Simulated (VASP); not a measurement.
# SrO: forms and broadenings of the independent-particle spectrum

SrO, Fm-3m (no. 225), 2 atoms in the cell. PBE, independent-particle dielectric function; PAW potentials Sr_sv, O (PBE set).

## Input

INCAR.step1:
```
EDIFF = 1E-8 ; ENCUT = 460
ISMEAR = 0 ; KPAR = 4
LASPH = T ; LCHARG = F
LEPSILON = T ; LWAVE = F
PREC = Accurate ; SIGMA = 0.02
```

INCAR.step2, as INCAR.step1 but for:
```
- LEPSILON = T
- LWAVE = F
+ LWAVE = T
+ NBANDS = 40
```

INCAR.step3:
```
ALGO = None ; CSHIFT = 0.1
EDIFF = 1E-7 ; ENCUT = 460
ISMEAR = 0 ; ISTART = 1
KPAR = 4 ; LASPH = T
LCHARG = F ; LOPTICS = T
LWAVE = F ; NBANDS = 40
NEDOS = 2000 ; NELM = 1
PREC = Accurate ; SIGMA = 0.02
```

INCAR.step4, as INCAR.step3 but for:
```
+ LNABLA = T
```

INCAR.step5, as INCAR.step4 but for:
```
- LNABLA = T
+ IPEAD = 3
+ LPEAD = T
```

INCAR.step6, as INCAR.step5 but for:
```
- IPEAD = 3
+ IPEAD = 2
```

INCAR.step7 changes the same tag again: IPEAD = 4.

INCAR.step8, as INCAR.step7 but for:
```
- CSHIFT = 0.1
- IPEAD = 4
- LPEAD = T
+ CSHIFT = 0.01
```

INCAR.step9, as INCAR.step8 but for:
```
- CSHIFT = 0.01
+ CSHIFT = 0.5
```

INCAR.step10 changes the same tag again: CSHIFT = 0.03.

INCAR.step11, as INCAR.step10 but for:
```
- CSHIFT = 0.03
- ISMEAR = 0
+ CSHIFT = 0.1
+ ISMEAR = -5
```

INCAR.step12, as INCAR.step11 but for:
```
- ISMEAR = -5
- SIGMA = 0.02
+ ISMEAR = 0
+ SIGMA = 0.2
```

INCAR.step13, as INCAR.step12 but for:
```
- SIGMA = 0.2
+ OMEGAMAX = 12
+ SIGMA = 0.02
```

INCAR.step14, as INCAR.step13 but for:
```
- OMEGAMAX = 12
+ OMEGAMAX = 60
```

KPOINTS:
```
k-points
0
Gamma
  10 10 10
```

POSCAR:
```
SrO
1.0
    0.0000000000      2.5663000000      2.5663000000
    2.5663000000      0.0000000000      2.5663000000
    2.5663000000      2.5663000000      0.0000000000
Sr O
1 1
Direct
    0.5000000000      0.5000000000      0.5000000000
    0.0000000000      0.0000000000      0.0000000000
```

Commands (each step's output is kept before the next begins):
```
cat potpaw_PBE.64/Sr_sv/POTCAR potpaw_PBE.64/O/POTCAR > POTCAR
cp INCAR.step1 INCAR
mpirun -np 4 vasp_std > vasp.out
rm WAVECAR CHG
cp INCAR.step2 INCAR
mpirun -np 4 vasp_std > vasp.out
cp INCAR.step3 INCAR
mpirun -np 4 vasp_std > vasp.out
cp INCAR.step4 INCAR
mpirun -np 4 vasp_std > vasp.out
cp INCAR.step5 INCAR
mpirun -np 4 vasp_std > vasp.out
cp INCAR.step6 INCAR
mpirun -np 4 vasp_std > vasp.out
cp INCAR.step7 INCAR
mpirun -np 4 vasp_std > vasp.out
cp INCAR.step8 INCAR
mpirun -np 4 vasp_std > vasp.out
cp INCAR.step9 INCAR
mpirun -np 4 vasp_std > vasp.out
cp INCAR.step10 INCAR
mpirun -np 4 vasp_std > vasp.out
cp INCAR.step11 INCAR
mpirun -np 4 vasp_std > vasp.out
cp INCAR.step12 INCAR
mpirun -np 4 vasp_std > vasp.out
cp INCAR.step13 INCAR
mpirun -np 4 vasp_std > vasp.out
cp INCAR.step14 INCAR
mpirun -np 4 vasp_std > vasp.out
```

## Result

- Direct gap on the mesh (eV): 3.35
- Gap on the mesh (eV): 3.26
- Bands: 40

One ground state, settings moved in the last step alone:

| Settings | ε at zero frequency | Mean energy of the absorption, weighted by Im ε (eV) | Time (s) |
|---|---|---|---|
| longitudinal form, CSHIFT 0.1 | 3.95 | 10.30 | 3 |
| transversal form (LNABLA) | 3.79 | 10.34 | 2 |
| finite differences (LPEAD), order 3 | 3.95 | 10.30 | 7 |
| finite differences (LPEAD), order 2 | 3.95 | 10.30 | 6 |
| finite differences (LPEAD), order 4 | 3.95 | 10.30 | 8 |
| CSHIFT 0.5 | 3.94 | 10.37 | 3 |
| tetrahedron method | 3.92 | 10.34 | 3 |
| SIGMA 0.2 | 3.95 | 10.30 | 4 |
| OMEGAMAX 12, which cuts the spectrum short | 3.12 | – | 3 |
| OMEGAMAX 60 | 3.95 | 10.30 | 3 |

The mean energy covers the spectrum up to 20 eV.

On the same mesh, density-functional perturbation theory with local fields gives ε = 3.82.

Limits: The 10×10×10 mesh is coarse for a spectrum: peaks stand apart that a denser mesh merges.

VASP 6.6.1 took 159 s on 4 cores (Intel Xeon Platinum 8488C (Sapphire Rapids)), a shared host.
